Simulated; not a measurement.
**AlGaAs2 (ordering on zincblende) under strain**

AlGaAs2 as one 4-atom ordering (R3m) on the zincblende lattice, relaxed with r2SCAN. It is trigonal, R3m (No. 160); conventional cell a = 4.013 Å, c = 19.637 Å, 22.83 Å³ an atom. Around Al lie 4 As at 2.45–2.46 Å; around Ga lie 4 As at 2.46 Å; around As lie 3 Al at 2.45 Å and 1 Ga at 2.46 Å; around As lie 1 Al at 2.46 Å and 3 Ga at 2.46 Å.

The axes x, y and z are those of this cell:
```
Al Ga As
1.0
     2.00669    1.15856    6.54570
    -2.00669    1.15856    6.54570
     0.00000   -2.31713    6.54570
Al Ga As
1 1 2
Direct
  0.00033 0.00033 0.00033
  0.49983 0.49983 0.49983
  0.37473 0.37473 0.37473
  0.87512 0.87512 0.87512
```

Unstrained: The PBE gap is direct at Γ: 0.881 eV. The r2SCAN gap is direct at Γ: 1.338 eV. Meshes: PBE 8×8×8, r2SCAN 8×8×8. Strains are changes of length per length. After each strain the atoms were relaxed again with r2SCAN in this cell and within any symmetry left, so distortions that break it or need a larger cell weren't tested; points keep the names that they have in the unstrained zone. No spin polarisation and no zero-point or thermal motion; the cell was built from a prototype and may be hypothetical.

Changes of the least gap in eV (an overlap counts as a negative gap):
```tsv
strain	volume change (%)	space group	PBE	r2SCAN	energy rise, r2SCAN (meV/atom)
uniaxial +3.05 % along x	+3.0	Cm	-0.304	-0.333	9.2
```

Uniaxial +3.05 % along x, other directions held. PBE: the gap goes from 0.881 to 0.578 eV (-0.304 eV); least and direct gap lie within 0.04 eV, so its kind isn't settled. r2SCAN: the gap goes from 1.338 to 1.005 eV (-0.333 eV); with r2SCAN the top three valence levels at Γ, grouped 2+1 from the top over 16 meV, become 1+1+1 over 195 meV. Stress change with r2SCAN, compression positive: xx -4.05, yy -1.22, zz -0.96, yz +0.37 GPa.

The runs are scalar-relativistic, without spin-orbit coupling.

The splittings at Γ are without spin-orbit coupling, which is tenths of an eV in such compounds, regroups them and changes the shifts of the gap.

Wall-clock times with 4 atoms in the input: PBE band structure, 14 s on 2 threads; PBE single point, 41 s on 4 threads; r2SCAN relaxation, 48 s on 2 threads; r2SCAN single point (2 runs), 25 to 75 s each on 2 to 4 threads; PBE relaxation, 54 s on 2 threads. They ran on Arm Neoverse V1 (where recorded). Launch command of the longest: `dft run input.yaml --threads 4 --pin off --max-ram 3686MiB --backend cpu --events-out ev --progress --plain --runs-dir out`. Each time covers all that its run computed. Some hosts were shared, so the times are rough. The program was a development build.
